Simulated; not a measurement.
Computed with DFT PBE, scalar-relativistic, plane waves, PAW. Settings: cutoff 420 eV, Γ-centred meshes spaced at most about 0.3 Å⁻¹ (2π included), Gaussian smearing. No spin polarisation in the final relaxations.

All energies are static (0 K, no zero-point motion). All come from trial cells, and lower structures may exist.

Question: Order these relaxed structures of BeZn₃Se₄ by energy, lowest first, with the energy over the lowest of them.
A.

```cif
data_structure
_symmetry_space_group_name_H-M 'I-42m'
_symmetry_Int_Tables_number 121
_cell_length_a 5.5943
_cell_length_b 5.5943
_cell_length_c 11.1530
_cell_angle_alpha 90.000
_cell_angle_beta 90.000
_cell_angle_gamma 90.000
_cell_volume 349.05
loop_
_atom_site_label
_atom_site_type_symbol
_atom_site_symmetry_multiplicity
_atom_site_Wyckoff_symbol
_atom_site_fract_x
_atom_site_fract_y
_atom_site_fract_z
_atom_site_occupancy
Be1 Be 2 a 0.00000 0.00000 0.00000 1
Zn1 Zn 4 d 0.00000 0.50000 0.25000 1
Zn2 Zn 2 b 0.50000 0.50000 0.00000 1
Se1 Se 8 i 0.23293 0.76707 0.11797 1
```

B.

```cif
data_structure
_symmetry_space_group_name_H-M 'P3m1'
_symmetry_Int_Tables_number 156
_cell_length_a 3.9487
_cell_length_b 3.9487
_cell_length_c 13.0380
_cell_angle_alpha 90.000
_cell_angle_beta 90.000
_cell_angle_gamma 120.000
_cell_volume 176.06
loop_
_atom_site_label
_atom_site_type_symbol
_atom_site_symmetry_multiplicity
_atom_site_Wyckoff_symbol
_atom_site_fract_x
_atom_site_fract_y
_atom_site_fract_z
_atom_site_occupancy
Be1 Be 1 b 0.33333 0.66667 0.00121 1
Zn1 Zn 1 b 0.33333 0.66667 0.50085 1
Zn2 Zn 1 c 0.66667 0.33333 0.24255 1
Zn3 Zn 1 c 0.66667 0.33333 0.75972 1
Se1 Se 1 b 0.33333 0.66667 0.17339 1
Se2 Se 1 b 0.33333 0.66667 0.69040 1
Se3 Se 1 c 0.66667 0.33333 0.43195 1
Se4 Se 1 c 0.66667 0.33333 0.94994 1
```

Answer: A (0 meV/atom), B (29 meV/atom). Forms: A Be and Zn ordered on zinc blende sites, I-42m; B Be and Zn ordered on wurtzite sites, P3m1. Counting Se atoms around Be and Zn (those within 1.25 times the shortest such distance or 1.15 times the sum of covalent radii, 1.27 where that leaves under three): A has Be 4, Zn 4; B has Be 4, Zn 4.

With atoms moved at random, I-42m came back. Other cells relaxed within their symmetry can be saddle points. Some candidate types were left out of the draw beforehand, so a known form may be missing.

Time and hardware: of two of the runs behind this (PBE cell relaxation; inputs of 8 atoms), the shorter needed 3.1 min of wall time and the longer 4.7 min, on one thread of AMD EPYC (Zen 3). Launch command: `dft run input.yaml --threads 1 --pin off --max-ram 2560MiB --backend cpu --events-out ev --progress --plain --runs-dir out`. The hosts were shared, and the program was a development build.
